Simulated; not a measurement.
From the elastic tensor of Sc3AlN to moduli and sound speeds

Method: DFT PBE, scalar-relativistic, plane waves, PAW. Plane waves to 420 eV; Γ-centred k mesh 8×8×8; Fermi-Dirac smearing of 0.15 eV. No spin polarisation.

The structure is cubic, space group Pm-3m (No. 221). Conventional cell: a = 4.418 Å, b = 4.418 Å, c = 4.418 Å, α = 90.00°, β = 90.00°, γ = 90.00°. Sc (site symmetry 4/mmm) is surrounded by 2 N at 2.21 Å. Al (site symmetry m-3m) is surrounded by 12 Sc at 3.12 Å. N (site symmetry m-3m) is surrounded by 6 Sc at 2.21 Å.

The cell was built by swapping an element in a database structure (itself possibly hypothetical) and relaxing; it need not be the stable form of this composition. In a metal, frequencies and elastic constants depend on the k mesh and the smearing, soft modes and shear constants most. Spin polarisation was left out, and a magnetic state may lie lower.

Relaxed-ion constants (GPa, on the Cartesian axes of the calculation):
```
220.6  51.8  51.8   0.0   0.0   0.0
 51.8 220.6  51.8   0.0   0.0   0.0
 51.8  51.8 220.6   0.0   0.0   0.0
  0.0   0.0   0.0  84.7   0.0   0.0
  0.0   0.0   0.0   0.0  84.7   0.0
  0.0   0.0   0.0   0.0   0.0  84.7
```

Density 3.387 g/cm³; 5 atoms in 86.21 Å³.

The values that follow are for a polycrystal of randomly turned grains, by Hill's mean where one number stands.

- Bulk modulus, Voigt / Reuss / Hill: 108.1 / 108.1 / 108.1 GPa
- Shear modulus, Voigt / Reuss / Hill: 84.6 / 84.6 / 84.6 GPa
- Young's modulus: 201 GPa
- Poisson ratio: 0.190
- Pugh ratio B/G: 1.28 (under 1.75, the rule of thumb for brittle)
- Universal anisotropy index: 0.00
- Longitudinal and transverse sound speeds: 8074 and 4996 m/s
- Debye temperature from the mean sound speed: 635 K

Cost: 1 run of about 1.1 core-minutes, on Arm Neoverse V2 (shared hosts).

The tensor meets the Born criteria for a cubic crystal, so the cell resists any small homogeneous strain. This doesn't rule out instabilities at finite wavevector, such as tilts of the NSc6 octahedra. C11 is large because axial strain directly stretches or compresses the straight Sc–N–Sc chains, where Sc 3d–N 2p covalency adds to the ionic attraction. C12 lies well below C44, a negative Cauchy pressure that points to directional, non-central forces and fits the low Pugh ratio. Brittleness remains only an indication, since neither cleavage nor dislocation motion was computed.

The near-perfect isotropy is not required by cubic symmetry. It arises because C44 almost equals half the difference between C11 and C12, so the two independent shears are about equally stiff. This suggests that the Sc–N framework and the more metallic Sc–Al and Sc–Sc contacts along the face diagonals happen to balance. The fairly high Debye temperature reflects the substantial shear stiffness combined with light atoms, rather than an exceptional bulk modulus.
